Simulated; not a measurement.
La2S3 (P-3m1) at 4 levels of theory

One geometry, relaxed with PBE; plane waves with PAW potentials, scalar-relativistic unless the row names spin-orbit coupling. No spin polarisation but for the spin–orbit row. Gaps are the least over mesh and band path; pressure is positive in compression, and isn't given for hybrids.

```cif
data_structure
_symmetry_space_group_name_H-M 'P-3m1'
_symmetry_Int_Tables_number 164
_cell_length_a 4.6516
_cell_length_b 4.6516
_cell_length_c 7.1764
_cell_angle_alpha 90.000
_cell_angle_beta 90.000
_cell_angle_gamma 120.000
_cell_volume 134.48
loop_
_atom_site_label
_atom_site_type_symbol
_atom_site_symmetry_multiplicity
_atom_site_Wyckoff_symbol
_atom_site_fract_x
_atom_site_fract_y
_atom_site_fract_z
_atom_site_occupancy
La1 La 2 d 0.33333 0.66667 0.24037 1
S1 S 2 d 0.33333 0.66667 0.64720 1
S2 S 1 a 0.00000 0.00000 0.00000 1
```

| level | cutoff (eV) | k mesh | gap (eV) | pressure (GPa) |
| --- | --- | --- | --- | --- |
| PBE | 420 | 6×6×4 | 2.25 | 0.0 |

Question: What comes out on the same cell with HSE06, PBE with spin-orbit coupling, PBEsol?

Answer:
```csv
level,cutoff (eV),k mesh,gap (eV),pressure (GPa)
HSE06,420,6×6×4,3.15,-
PBE with spin-orbit coupling,420,6×6×4,2.25,0.0
PBEsol,420,6×6×4,2.17,-2.8
```

Spin-orbit coupling matters for the bands of heavy elements and enters only rows that name it.

The cell was found from a structure generator's guess, not taken from experiment.

Wall time of the runs with 5 atoms in the input, where recorded: PBE cell relaxation, 22 s; PBEsol single point, 51 s; PBE single point, 61 s; PBE single point with spin-orbit coupling, 2.2 min; HSE06 single point, 32 min. They ran on one thread of Arm Neoverse V2. The times give a sense of scale, and aren't a controlled comparison. The hosts were shared, and the program was a development build.
